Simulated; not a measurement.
Theory: DFT PBE, scalar-relativistic, plane waves, PAW. All cells share a 420 eV cutoff and Γ-centred k meshes spaced at most about 0.3 Å⁻¹ (about 0.25 or finer for metals, 2π included). No spin polarisation.

All energies are static (0 K, no zero-point motion).

Two relaxed structures of Si2Cl:

A. Space group I4/mmm (No. 139), tetragonal, a = 3.493 Å, c = 10.389 Å. Si has 1 Cl at 2.39 Å and 4 Si at 2.51 Å; around Cl lie 2 Si at 2.39 Å.

B. Space group P6/mmm (No. 191), hexagonal, a = 3.976 Å, c = 4.737 Å. Around Si lie 3 Si at 2.30 Å and 6 Cl at 3.30 Å; Cl is surrounded by 12 Si at 3.30 Å (long against the sum of covalent radii).

**Question.** Which is lower in energy, and by how much?

**Answer.** A is lower, by 157 meV/atom. A has space group I4/mmm (No. 139), 21.1 Å³/atom and no gap on its mesh; B has space group P6/mmm (No. 191), 21.6 Å³/atom and no gap. Counting Cl atoms around Si (those within 1.25 times the shortest such distance or 1.15 times the sum of covalent radii, 1.27 where that leaves under three; the shortest distance is added where it exceeds 1.18 times the sum of covalent radii), A has Si 1 and B has Si 6 from 3.3 Å. A and B both hold Si–Si nets. Even the lower one lies +0.07 eV/atom against the reference forms of the elements (uncorrected), a margin that errors in the energy of the gaseous reference can exceed. Both come from invented guesses. The lowest form computed isn't among them: it has space group R-3m (No. 166), 23.9 Å³/atom and lies 168 meV/atom below the best shown.

Weakly bound directions are ill-defined at this level, which has no dispersion term (P6/mmm), and this can change margins and order among such cells. In I4/mmm, P6/mmm an odd number of electrons in the primitive cell allows no gap without spin; a larger cell or a magnetic state could open one. Cells relaxed within their symmetry can be saddle points. Some candidate types were left out of the draw beforehand, so a known form may be missing.
